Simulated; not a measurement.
**Co3Mo: forces, levels, charges and fields**

One self-consistent run on Co3Mo (a borrowed structure type, volume estimated), nothing relaxed, to see whether it is a metal or has a gap, how the charge is shared and how far the cell is from equilibrium.

All numbers below are computed with an electronic-structure code (DFT, PBE, no spin polarisation, plane waves, PAW).

**1. The structure**

The structure is hexagonal, space group P6_3/mmc (No. 194). Conventional cell: a = 5.122 Å, b = 5.122 Å, c = 4.121 Å, α = 90.00°, β = 90.00°, γ = 120.00°. Co (site symmetry mm2) has 4 Mo at 2.53 to 2.56 Å and 8 Co at 2.54 to 2.57 Å as nearest neighbours. Mo (site symmetry -6m2) is surrounded by 12 Co at 2.53 to 2.56 Å.

Structure file:

```
Co Mo
1.0
     2.56092    4.43565    0.00000
    -2.56092    4.43565    0.00000
     0.00000    0.00000    4.12148
Co Mo
6 2
Direct
  0.83300 0.83300 0.25000
  0.16700 0.66600 0.75000
  0.33400 0.83300 0.25000
  0.16700 0.16700 0.75000
  0.83300 0.33400 0.25000
  0.66600 0.16700 0.75000
  0.33330 0.33340 0.25000
  0.66660 0.66670 0.75000
```

The run starts from a saved solution of this cell (checkpoint.read), perhaps found on another mesh.

**2. The run**

input.yaml

```yaml
crystal:
  lattice:
    - [2.560921, 4.435646, 0.0]
    - [-2.560921, 4.435646, 0.0]
    - [0.0, 0.0, 4.121483]
  atoms:
    - { symbol: Co, position: [0.833, 0.833, 0.25] }
    - { symbol: Co, position: [0.167, 0.666, 0.75] }
    - { symbol: Co, position: [0.334, 0.833, 0.25] }
    - { symbol: Co, position: [0.167, 0.167, 0.75] }
    - { symbol: Co, position: [0.833, 0.334, 0.25] }
    - { symbol: Co, position: [0.666, 0.167, 0.75] }
    - { symbol: Mo, position: [0.3333, 0.3334, 0.25] }
    - { symbol: Mo, position: [0.6666, 0.6667, 0.75] }
  symmetry: { tolerance: 0.0003 }
kpoints:
  mp_grid: { grid: [8, 8, 8], shift: [0, 0, 0] }
  band_path:
    path:
      - [0.0, 0.0, 0.0]
      - [0.50000001, 4.0e-08, 0.0]
      - [0.66666671, 0.33333339, 0.0]
      - [0.0, 0.0, 0.0]
      - [0.0, 0.0, 0.5]
      - [0.50000001, 4.0e-08, 0.5]
      - [0.66666671, 0.33333339, 0.5]
      - [0.0, 0.0, 0.5]
      - [0.50000001, 4.0e-08, 0.5]
      - [0.50000001, 4.0e-08, 0.0]
      - [0.66666671, 0.33333339, 0.5]
    npoints: 6
magnetization:
  spin_polarized: false
scf:
  occupations: { method: fermi_dirac }
  lower_state_search: "off"
  max_iter: 200
hamiltonian:
  pseudopotentials: { kind: paw }
  xc: pbe
basis:
  ecutwfc: 420
  fft_grid_basis: typed
output:
  forces: true
  stress: true
  eigenvalues: true
  bader: true
  populations: true
  elf: true
  write_potential: true
  volumetric_format: npy
  dos:
    e_range: [-12, 8]
    de: 0.05
    projected: { site_lists: { Co: [Co], Mo: [Mo] } }
checkpoint:
  read: saved_state
```

Standard output:

```text
Warning: the atoms were moved onto the symmetric positions of the space group found under crystal.symmetry.tolerance 3.0e-4 (fractional; no operation is sought that the atoms, as they stand in a round, miss by more than twice it, and no atom is moved by as much as it), and the run uses the moved positions. Before a round's move an operation carried an atom to 4.48e-4 Å from where it should land, the largest such distance. Atom 6 (counting from 0) moved farthest, by 2.96e-4 Å; the longest move in fractions of the cell, of whichever atom, is 0.24 of the tolerance, in 1 round. To run the atoms as typed, lower crystal.symmetry.tolerance until the operations that they miss are no longer found, or set crystal.symmetry.detect: false (a key that needs symmetry detection or time reversal refuses this as the deck is read). The positions used, in the order of the run's atom list: position: [0.833, 0.833, 0.25]; position: [0.167, 0.666, 0.75]; position: [0.33399999999999996, 0.833, 0.25]; position: [0.167, 0.16700000000000004, 0.75]; position: [0.833, 0.334, 0.25]; position: [0.6659999999999999, 0.16700000000000004, 0.75]; position: [0.3333333333333333, 0.33333333333333337, 0.25]; position: [0.6666666666666666, 0.6666666666666667, 0.75]; The lattice was moved too: crystal.lattice keeps the space group found at crystal.symmetry.tolerance 3.0e-4 only nearly: the operation that it misses by the most changes a squared length by the fraction 2.79e-7. The run uses the lattice that is a stretch of the typed one, with no rotation, onto the one that keeps every operation to a double's rounding (on a very oblique basis the stretch itself rounds by more); the deck's lattice vector that moved farthest moved by 4.12e-7 Å. To run the lattice as typed, set crystal.symmetry.tolerance under 2.78e-7, the least fraction by which an operation that the lattice misses changes a squared length (the same key also sets how far an atom may lie from its image, so lowering it can lose operations that the atoms keep only within it), or set crystal.symmetry.detect: false, as for the atoms. crystal.lattice made exact, in Å and degrees: [[2.5609212060649518, 4.435645643085063, 0.0], [-2.5609212060649518, 4.435645643085063, 0.0], [0.0, 0.0, 4.121483]]. Pasted over the deck's crystal.lattice, beside positions in fractional coordinates, it runs the same cell (given as lengths and angles, that cell in the form's own orientation, a rigid turn of the misfit's size from the one run here, for which a checkpoint.post_process_only pass over this run's state can be refused: where this run relaxes nothing, give such a pass this deck's own crystal.lattice, as typed; behind a relaxation, as crystal.lattice, the state's own cell, identity.cell in its checkpoint.json), and a matrix so pasted ends this notice, except on a very skew basis of the lattice, where the rounding of the pasted numbers themselves can read as a misfit: the cell is then moved again, and that move is told again. The lattice as run is in this notice's lattice.as_run_ang field (Run.prep()["deck_notices"] in Python, the deck_notice line of an events file, deck_notices of dft run --dry-run=json, or deck_notices in record.json in the deck's checkpoint.write directory).
Warning: checkpoint.read: basis.xc_grid differs: saved 1, current 2 (points along each axis for each point of the dense box; where the key is left out runs that use forces, runs that use the stress, dielectric runs by a finite field, finite-displacement phonons, runs of phonons.displacement_patterns under a GGA or a meta-GGA, phonons by method: dfpt, dielectric runs by the response, runs on support functions, runs on PAW files under a meta-GGA or a hybrid on one, runs at kind: all_electron or under a hybrid on a GGA, runs under a text's formulas of a gradient, and runs on PAW files that evaluate rPW86 or Becke's exchange or LYP's correlation can take a finer level, which can go by the root key accuracy; a number is taken as typed: the saved number, typed, holds this deck to the state's level, where the deck is accepted there); the SCF iterates at this deck's level from the saved density; a trajectory continued from that state goes on on another energy surface; basis.xc_grid: 1, typed and accepted, keeps it on the saved one
Warning: RAYON_NUM_THREADS=1 ignored (pool sized by the plan → 1); use --threads N
Engine: dft, aarch64-unknown-linux-gnu
Pseudopotentials: kind: paw
Pseudopotential: Co, paw, valence charge 17, recommended cutoff 420 eV (normal), Co.paw
Pseudopotential: Mo, paw, valence charge 14, recommended cutoff 420 eV (normal), Mo.paw
Functional definition: PBE
  parameter kappa = 0.804
  parameter beta = 0.06672455060314922
  exchange = pbe_x(kappa = kappa, mu = beta*pi^2/3)
  correlation = pbe_c(beta = beta)
Crystal: 8 atoms, lattice volume = 93.635 Å³
Basis set: ecut = 420 eV, 1843 PW (Γ), exchange–correlation on 72×72×60 points (8 copies of the dense FFT grid, shifted against one another)
Bands: 78, of which v1, the nominal top of the filled ones, is band 65 counted from 1 (64 counted from 0)
Symmetry: 24 space group operations
Space group: P63/mmc (ITA 194), of the structure as read, at distance tolerance 1.4e-3 Å
k-points: 50 of 512
Non-local potential: Co, projectors of the file, l = 0: 3, l = 1: 2, l = 2: 3, l = 3: 1
Non-local potential: Mo, projectors of the file, l = 0: 3, l = 1: 2, l = 2: 2, l = 3: 1
PAW form: soft (Blöchl's): semilocal exchange-correlation on the pseudo side does not see the compensation charge
PAW one-centre angular grid: Co, 590 points (default); XC on 64 Gauss nodes
PAW one-centre angular grid: Mo, 590 points (default); XC on 64 Gauss nodes
Initial density: read from a saved state, or passed on in memory by an earlier SCF of this step, an earlier step, the calling program or the single point that the run made first
Initial wavefunctions: pseudopotential atomic-orbital guess
Functional: x = pbe(κ = 0.804, μ = 0.2195149727645171), c = pbe(β = 0.06672455060314922)
iter 1 solved again at ethr=2.37e-6 eV; its pass at ethr=3.10e-3 eV (dr2=3.08e-3 eV) is discarded
SCF iter   1: F=—  HF=-40669.425008 eV  |F-HF|=—  |Δ(HF+E_count)|=         —  Δρ=1.69e-3  dr2=2.02e-3  ethr=2.37e-6  ⟨swp⟩=3.0  Hψ=20829  notcnv=0
preconditioner: auto → Kerker (q_TF=auto, 2.882 Å⁻¹)  [metal: Δε(μ)=0.010 eV  Ē_g=4.226 eV  σ=0.100 eV  W_gap=0.02  n_scr=32 (ndim 8)  ℏωp=31.2 eV  f_vac=0.000  D(μ)=9.06/eV (n_scr^D=130)]
SCF iter   2: F=—  HF=-40669.425158 eV  |F-HF|=—  |Δ(HF+E_count)|=   1.50e-4  Δρ=9.06e-4  dr2=5.62e-4  ethr=1.56e-6  ⟨swp⟩=1.0  Hψ=3900  notcnv=0
SCF iter   3: F=—  HF=-40669.425201 eV  |F-HF|=—  |Δ(HF+E_count)|=   4.33e-5  Δρ=1.32e-4  dr2=1.40e-5  ethr=4.32e-7  ⟨swp⟩=2.1  Hψ=5051  notcnv=0
SCF iter   4: F=—  HF=-40669.425214 eV  |F-HF|=—  |Δ(HF+E_count)|=   1.26e-5  Δρ=5.92e-5  dr2=1.16e-6  ethr=1.08e-8  ⟨swp⟩=2.3  Hψ=5580  notcnv=0
SCF iter   5: F=—  HF=-40669.425214 eV  |F-HF|=—  |Δ(HF+E_count)|=   2.43e-7  Δρ=1.49e-5  dr2=1.54e-7  ethr=8.93e-10  ⟨swp⟩=2.0  Hψ=5279  notcnv=0
SCF iter   6: F=-40669.425214 eV  HF=-40669.425214 eV  |F-HF|=8.59e-9  |Δ(HF+E_count)|=   4.76e-9  Δρ=6.03e-6  dr2=1.57e-8  ethr=7.69e-11  ⟨swp⟩=7.1  Hψ=23091  notcnv=0
SCF 1 converged in 6 iterations: F = -40669.425214 eV  dr2 = 1.57e-8
NSCF: frozen V_eff on 61 k-points
SCF converged after 6 iterations
Free energy (F): -40669.425214 eV
Harris-Foulkes:  -40669.425214 eV  (|F-HF|=8.59e-9)
Internal energy: -40669.132335 eV  (E = F + TS)
E sigma→0 (E₀):  -40669.278775 eV
Entropy (-TS):   -0.292878 eV (-36.610 meV/atom)
Fermi energy:    20.028582 eV
--- Per-component energies (eV) ---
  E_band       = -1463.402945
  E_kinetic    = 3616.671753
  E_local      = -18957.702529  (includes V_loc(G=0)·N_el)
  E_nonlocal   = 2999.923646
  E_hartree    = 7894.368059
  E_xc         = -1325.255128
  E_vxc        = -1694.940706  (∫ρ·V_xc dr)
  E_paw        = -15489.520701  (= ΣΔE_a)
  E_vpaw       = -3216.108674  (= ΣTr[D̂ρ^β])
  E_aug_tail   = 0.000563  (compensation charges beyond the density's cutoff)
  E_ewald      = -19407.617998
  E_smearing   = -0.292878  (= −TS)
  E_closure    = 0.000000  (closes the sum)
  Σ components = -40669.425214   (vs F -40669.425214, Δ=0.00e0)
--- Forces (eV/Å), atoms counted from 1 ---
  atom   1  Co    -0.00000000     0.68227983     0.00000000
  atom   2  Co    -0.59087166     0.34113991     0.00000000
  atom   3  Co    -0.59087166    -0.34113991     0.00000000
  atom   4  Co    -0.00000000    -0.68227983     0.00000000
  atom   5  Co     0.59087166    -0.34113991     0.00000000
  atom   6  Co     0.59087166     0.34113991     0.00000000
  atom   7  Mo     0.00000000    -0.00000000     0.00000000
  atom   8  Mo     0.00000000     0.00000000     0.00000000
  max |Σ_I F_I| component: 2.22e-16 eV/Å
--- Stress (GPa, compression-positive) ---
       -3.229762       0.000000       0.000000
        0.000000      -3.229762       0.000000
        0.000000       0.000000      -4.952562
  P = ⅓ Tr σ = -3.8040 GPa (-38.040 kbar)
--- Band table (eV; the first three rows and the last of 50) ---
  k-point 0: bands = ["-74.9360", "-74.9095", "-74.9095", "-74.9071", "-74.8954", "-74.8954", "-41.1809", "-41.1713", "-38.2966", "-38.2795", "-38.2708", "-38.2708", "-38.2498", "-38.2498", "-38.2387", "-38.2306", "-38.2306", "-38.2134", "-38.1491", "-38.1440", "-38.1440", "-38.1176", "-38.1006", "-38.1006", "-38.0973", "-38.0973", "-15.3072", "-15.3072", "-15.2677", "-15.2569", "-15.2569", "-15.2189", "11.5191", "14.8010", "15.3308", "15.3308", "15.3627", "15.3627", "15.5764", "15.5764", "15.7887", "16.3179", "16.6096", "17.9336", "18.0612", "18.1793", "18.1793", "18.3056", "18.3056", "18.3271", "18.3271", "18.3387", "18.3387", "18.3683", "18.5795", "18.6867", "18.6867", "18.7215", "18.7215", "19.0470", "19.0943", "19.0943", "20.1371", "20.2326", "20.2841", "20.5121", "21.1035", "21.1035", "21.2377", "21.2377", "21.2708", "21.2708", "21.8444", "21.8444", "23.3774", "23.3774", "24.0505", "25.1224"]
  k-point 1: bands = ["-74.9348", "-74.9090", "-74.9090", "-74.9082", "-74.8959", "-74.8959", "-41.1808", "-41.1721", "-38.2914", "-38.2801", "-38.2795", "-38.2795", "-38.2551", "-38.2551", "-38.2381", "-38.2177", "-38.2177", "-38.2109", "-38.1516", "-38.1426", "-38.1426", "-38.1218", "-38.1006", "-38.1006", "-38.0975", "-38.0975", "-15.3049", "-15.3049", "-15.2679", "-15.2583", "-15.2583", "-15.2229", "11.6864", "14.7938", "14.9854", "14.9854", "15.3698", "15.3698", "15.8696", "16.0596", "16.0596", "16.1647", "16.8731", "17.4835", "17.4915", "17.4915", "18.1265", "18.2610", "18.2610", "18.2637", "18.2637", "18.2712", "18.6334", "18.6334", "18.6961", "18.6961", "19.0454", "19.1970", "19.1970", "19.1988", "19.2542", "19.2542", "20.0099", "20.0813", "20.1872", "20.2797", "21.1418", "21.1418", "21.2418", "21.2418", "21.2763", "21.2763", "21.6589", "21.6589", "23.1497", "23.1497", "23.8238", "25.0293"]
  k-point 2: bands = ["-74.9317", "-74.9113", "-74.9075", "-74.9075", "-74.8974", "-74.8974", "-41.1806", "-41.1739", "-38.2909", "-38.2909", "-38.2814", "-38.2812", "-38.2679", "-38.2679", "-38.2320", "-38.2040", "-38.1944", "-38.1944", "-38.1585", "-38.1412", "-38.1412", "-38.1346", "-38.1007", "-38.1007", "-38.0983", "-38.0983", "-15.2984", "-15.2984", "-15.2676", "-15.2627", "-15.2627", "-15.2333", "12.1694", "14.7281", "14.7338", "14.7338", "15.3247", "15.3247", "16.0195", "16.0918", "16.6330", "16.6330", "16.9160", "16.9160", "16.9250", "17.1964", "18.1316", "18.1937", "18.1937", "18.3174", "18.4949", "18.4949", "18.5196", "18.5196", "18.7280", "18.7280", "18.9153", "19.2845", "19.3958", "19.3958", "19.8106", "19.9656", "19.9656", "20.1341", "20.1851", "20.2671", "21.1358", "21.1358", "21.1948", "21.1948", "21.3187", "21.3187", "21.4636", "21.4636", "22.5810", "22.5810", "23.1581", "24.7066"]
  k-point 49: bands = ["-74.9133", "-74.9133", "-74.9106", "-74.9106", "-74.9024", "-74.9024", "-41.1833", "-41.1833", "-38.2731", "-38.2731", "-38.2659", "-38.2659", "-38.2367", "-38.2367", "-38.2109", "-38.2109", "-38.1820", "-38.1820", "-38.1637", "-38.1637", "-38.1475", "-38.1475", "-38.1433", "-38.1433", "-38.1080", "-38.1080", "-15.3111", "-15.3111", "-15.2884", "-15.2884", "-15.2361", "-15.2361", "15.0895", "15.0895", "15.4112", "15.4112", "15.6403", "15.6403", "16.5205", "16.5205", "16.8855", "16.8855", "17.2594", "17.2594", "17.3044", "17.3044", "17.5127", "17.5127", "17.7031", "17.7031", "17.8428", "17.8428", "17.9511", "17.9511", "18.0984", "18.0984", "18.8808", "18.8808", "19.0035", "19.0035", "19.0752", "19.0752", "19.2527", "19.2527", "20.0061", "20.0061", "20.5792", "20.5792", "20.7872", "20.7872", "21.0700", "21.0700", "21.6763", "21.6763", "22.2804", "22.2804", "22.6423", "22.6423"]
--- Löwdin populations: 8 sites ---
  site symbol       q [e]
     0     Co     16.7238
     1     Co     16.7238
     2     Co     16.7238
     3     Co     16.7238
     4     Co     16.7238
     5     Co     16.7238
     6     Mo     14.1630
     7     Mo     14.1630
  spilling = 0.010241 (of n_electrons = 130.000000)
--- Bader charges: 8 sites ---
  site symbol  charge [e]  shift [e]
     0     Co     -0.2172     0.0002
     1     Co     -0.2172     0.0002
     2     Co     -0.2172     0.0002
     3     Co     -0.2172     0.0002
     4     Co     -0.2172     0.0002
     5     Co     -0.2172     0.0002
     6     Mo      0.6517     0.0005
     7     Mo      0.6517     0.0005
  estimated error of the sums over rays = 3.8e-4 e
```

It took 96 s on 1 thread, shared host; peak memory 0.59 GiB.

**3. Forces on the atoms, stress on the cell**

Sizes of the largest forces and where they point against the nearest neighbour:

```csv
atom,force (eV/Å),nearest,distance (Å),direction
Co6,0.682,Mo7,2.53,(others are as near)
Co1,0.682,Mo8,2.53,(others are as near)
Co2,0.682,Mo7,2.53,(others are as near)
Co4,0.682,Mo7,2.53,(others are as near)
Co5,0.682,Mo8,2.53,(others are as near)
Co3,0.682,Mo8,2.53,(others are as near)
```

Diagonalising the stress gives -4.95, -3.23, -3.23 GPa, so P = -3.80 GPa (positive in compression).

**4. The band path (bands.tsv)**

From bands.tsv, levels at the corners of the path, in eV from the Fermi level:

```csv
point,band 64,band 65,band 66,band 67,band 68,band 69
Γ,0.20,0.26,0.48,1.07,1.07,1.21
M,-0.58,-0.06,0.03,0.08,0.35,0.47
K,-0.42,-0.42,0.06,0.49,0.51,0.51
Γ,0.20,0.26,0.48,1.07,1.07,1.21
A,0.20,0.64,0.64,0.64,0.64,0.74
L,-0.80,-0.11,-0.11,0.52,0.52,0.59
H,-0.78,-0.01,-0.01,0.56,0.56,0.81
A,0.20,0.64,0.64,0.64,0.64,0.74
L,-0.80,-0.11,-0.11,0.52,0.52,0.59
M,-0.58,-0.06,0.03,0.08,0.35,0.47
H,-0.78,-0.01,-0.01,0.56,0.56,0.81
```

The same bands between the corners:

```
distance (1/Å)  band 66  band 67
          0.00     0.48     1.07
          0.24     0.17     0.94
          0.47     0.10     0.44
          0.71     0.03     0.08
          0.84     0.07     0.14
          0.98     0.06     0.32
          1.12     0.06     0.49
          1.39     0.09     0.38
          1.66     0.16     0.85
          1.94     0.48     1.07
          2.19     0.25     1.13
          2.44     0.77     0.86
          2.70     0.64     0.64
          2.93     0.01     0.60
          3.17    -0.08     0.53
          3.41    -0.11     0.52
          3.54    -0.08     0.53
          3.68    -0.03     0.55
          3.81    -0.01     0.56
          4.09    -0.05     0.53
          4.36    -0.01     0.56
          4.63     0.64     0.64
          4.87     0.01     0.60
          5.10    -0.08     0.53
          5.34    -0.11     0.52
          5.59     0.18     0.19
          5.85     0.04     0.04
          6.10     0.03     0.08
          6.39    -0.05     0.15
          6.68    -0.01     0.33
          6.97    -0.01     0.56
```

**5. Total and projected density of states**

Counts of states in windows (eV from the Fermi level; tetrahedra), total and projected:

```csv
from,to,total,Co s,Co d,Mo d
-8.0,-7.0,0.53,0.35,0.00,0.01
-7.0,-6.0,0.99,0.64,0.04,0.06
-6.0,-5.0,3.05,1.20,0.66,0.78
-5.0,-4.0,7.03,1.17,2.94,2.64
-4.0,-3.0,10.36,0.42,6.95,2.43
-3.0,-2.0,12.02,0.33,9.31,1.84
-2.0,-1.0,19.75,0.43,16.98,1.77
-1.0,0.0,11.86,0.24,10.23,0.93
0.0,1.0,9.24,0.31,6.24,2.46
1.0,2.0,9.25,0.46,4.28,4.14
```

The bands computed are complete only to about 2.6 eV above the Fermi level.

**6. Atomic charges**

By element, from the tables in the log (a charge is positive for electrons lost): Löwdin charges also hold the electrons that the projection spills.

```
element  atoms  Bader charge (e)  Bader volume (Å³)  Löwdin charge (e)
     Co      6             -0.22               11.2              +0.28
     Mo      2             +0.65               13.1              -0.16
```

The Löwdin projection spills 1.0 % of the electrons and depends on the orbitals chosen; where it disagrees with Bader's partition, neither is an observable.

**7. Fields in real space**

Maps in the plane spanned by a and b at height 0.250 along c (axes of the input's cell), one cell: a runs left to right (16 points from zero), b bottom to top (16 points), 60° apart. Near the nuclei they are pseudo-fields.

Valence density. Ten steps from '0' (0.24 e/Å³) to '9' (41.10 e/Å³), finer at the low end (step k begins (100^(k/10) - 1)/99 of the way up):
```
0013664100146631
0003798300038973
2002699620026996
3000368630003686
2000024320000234
1000001100000001
0001100000000000
0013331000023200
0024554200136631
1014565410148984
2003566530026996
3001355531003676
2000134431000233
0000001210000001
0000000000000000
0002321000123200
```

ELF. Ten even steps from '0' (0.15) to '9' (0.97):
```
1101552011025510
0101898102018981
0010599500005995
0020058500100585
0022002100110012
0111110000111000
1100001112000021
2014541021000001
1026776201015510
0116636611028982
0104733740105995
0010576750100585
0021046640120011
0022101210122100
1100011001100011
2100000121000001
```

Atoms within 0.2 Å of the plane, in fractions of a and b: Co at (0.83, 0.83), Co at (0.33, 0.83), Co at (0.83, 0.33), Mo at (0.33, 0.33).

At the density minimum on some short contacts:

```
contact  length (Å)  minimum at (fraction)  density (e/Å³)   ELF
Co2–Mo7       2.534                   0.47           0.412  0.31
Co1–Co2       2.538                   0.50           0.328  0.30
```

**8. Results**

| quantity | value |
| --- | --- |
| largest force | 0.682 eV/Å on Co |
| pressure | -3.8 GPa |
| formation energy (elements from separate runs) | -0.04 eV/atom |
| character | metal |
| density of states, mean within 0.25 eV of the Fermi level | 8.8 per eV per cell |
| Bader charges | Co -0.22, Mo +0.65 e |

It is a metal; within 0.25 eV of the Fermi level the density of states averages 8.8 per eV per cell, mostly Co d (84 %). The pressure of -3.8 GPa says the cell is too large, and unequal principal stresses would change its shape. By Bader's partition Mo gives up most (+0.65 e) and Co takes most (-0.22 e), against the order of Pauling's electronegativities. The atoms are not at rest: the largest force, 0.68 eV/Å, acts on Co.

Caveats: no spin polarisation, so a magnetic state may lie lower.
